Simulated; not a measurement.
The numbers come from plane-wave PAW DFT: PBE, no spin polarisation, 420 eV, 9×9×5 Γ-centred k points, fermi-dirac occupations (width 0.1 eV). Nothing was relaxed.

Computed maps in the lattice plane spanned by a (left to right, 3.10 Å, 9 points from zero) and c (bottom to top, 6.48 Å, 20 points from zero), 90° apart, at height 0.000 along b. The fields are smooth PAW ones with compensation charges, not the true ones near nuclei.

Valence density. Digits on a logarithmic scale: 0 up to 0.03 e/Å³, each further digit a factor of 1.6, 9 from 1.3 e/Å³ up:
```
999655699
997544579
765333356
443222234
443222234
554333345
654566545
555899855
446999964
447999974
446999964
555899855
654566545
554333345
443222234
443222234
765333356
997544579
999655699
999755799
```

ELF. Ten even steps from '0' (0.04) to '9' (0.88):
```
899433499
996233269
641022014
000011000
210011001
531011013
530011003
310122101
000266200
001399310
000266200
310122101
530011003
531011013
210011001
000011000
641022014
996233269
899433499
379533597
```

The cell is YCuF2. Which atoms lie within 0.2 Å of this plane, and where (fractions of a and c)?

Y at (0.00, 0.00), Cu at (0.50, 0.50). The whole cell:
```xyz
4
Lattice="0.0000 3.0990 0.0000 3.3517 -1.5495 0.0000 2.0009 0.0000 -6.1629" Properties=species:S:1:pos:R:3 pbc="T T T"
F     1.5789    0.0000   -1.8550
F     3.7736    1.5495   -4.3078
Y     0.0000    0.0000    0.0000
Cu    1.0004    1.5495   -3.0814
```

Origin: a known structure type with other elements, at an estimated volume, so it need not be a known compound. Caveats: many states at the Fermi level without spin polarisation, so a magnetic state may lie lower.

The run behind this (4 atoms in its input) took 33 s of wall time on one thread (processor not recorded). The program was a development build.
